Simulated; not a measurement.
Zincblende TlI, relaxed with r2SCAN, was run under altered settings. All numbers are computed, without spin polarisation but where a row says otherwise.

```
Tl I
1.0
     0.00000    3.94330    3.94330
     3.94330    0.00000    3.94330
     3.94330    3.94330    0.00000
Tl I
1 1
Direct
  0.00000 0.00000 0.00000
  0.25000 0.25000 0.25000
```

The base run's other keys:
```yaml
kpoints:
  mp_grid: { grid: [4, 4, 4] }
hamiltonian:
  xc: hse06
scf:
  occupations: { method: fixed }
  n_extra_bands: 4
```

It takes 11 iterations with 2421 plane waves at 420 eV and 8 k points, and leaves a mean stress of +0.20 GPa. The gap over this mesh is 3.317 eV. It ran on 4 threads of Arm Neoverse N1, on a shared host.

Outcomes, with energy and stress as changes against the base:
```
                                    setting    outcome  ΔF (meV/atom)  Δ mean stress (GPa)  gap on the mesh (eV)  iterations  wall time
      PBE hybrid, exx coeff 0.4, unscreened  converged              –                  0.0                 4.849          15       30 s
  PBE hybrid, exx coeff 0.35, omega 0.3 1/Å  converged              –                  0.0                 3.344          11       26 s
  PBE hybrid, exx coeff 0.05, omega 0.1 1/Å  converged              –                  0.0                 2.822           9       23 s
PBE hybrid, exx coeff 0.3, omega 0.2078 1/Å  converged              –                  0.0                 3.460          11       26 s
  PBE hybrid, exx coeff -0.2, omega 0.3 1/Å    refused              –                    –                     –           –     0.04 s
                      scf.n_extra_bands: 24  converged            0.0                  0.0                 3.317          11       31 s
```
A dash marks a value that wasn't obtained or can't be compared. Stress is positive in compression. The base took 26 s.

- PBE hybrid, exx coeff 0.4, unscreened. That is 40 % exact exchange, at all ranges, against HSE06's 25 % screened at 0.208 1/Å. The mean stress moves by 0.0 GPa and the gap on the mesh by +1.532 eV (to 4.849). Totals of different functionals aren't comparable.
- PBE hybrid, exx coeff 0.35, omega 0.3 1/Å. That is 35 % exact exchange, screened with ω = 0.3 1/Å, against HSE06's 25 % screened at 0.208 1/Å. The mean stress moves by 0.0 GPa and the gap on the mesh by +0.026 eV (to 3.344). Totals of different functionals aren't comparable.
- PBE hybrid, exx coeff 0.05, omega 0.1 1/Å. That is 5 % exact exchange, screened with ω = 0.1 1/Å, against HSE06's 25 % screened at 0.208 1/Å. The mean stress moves by 0.0 GPa and the gap on the mesh by -0.495 eV (to 2.822). Totals of different functionals aren't comparable.
- PBE hybrid, exx coeff 0.3, omega 0.2078 1/Å. That is 30 % exact exchange, screened with ω = 0.2078 1/Å, against HSE06's 25 % screened at 0.208 1/Å. The mean stress moves by 0.0 GPa and the gap on the mesh by +0.143 eV (to 3.460). Totals of different functionals aren't comparable.
- PBE hybrid, exx coeff -0.2, omega 0.3 1/Å. It is rejected at once. Error: invalid value for `hamiltonian.xc.exx.coeff`: must be finite and in (0, 1]; got -0.2

Within 1 meV an atom, 0.1 GPa and 0.005 eV of the base stay: scf.n_extra_bands: 24.

Spin-orbit coupling is left out; in compounds of Pb, Bi, Tl or Hg it can lower a gap by up to about 1 eV, split its edges or invert the bands.

The program warns that its thresholds are loose for a hybrid's stress.

The meshes of the hybrids are coarse, so their gaps aren't converged to the digits shown.
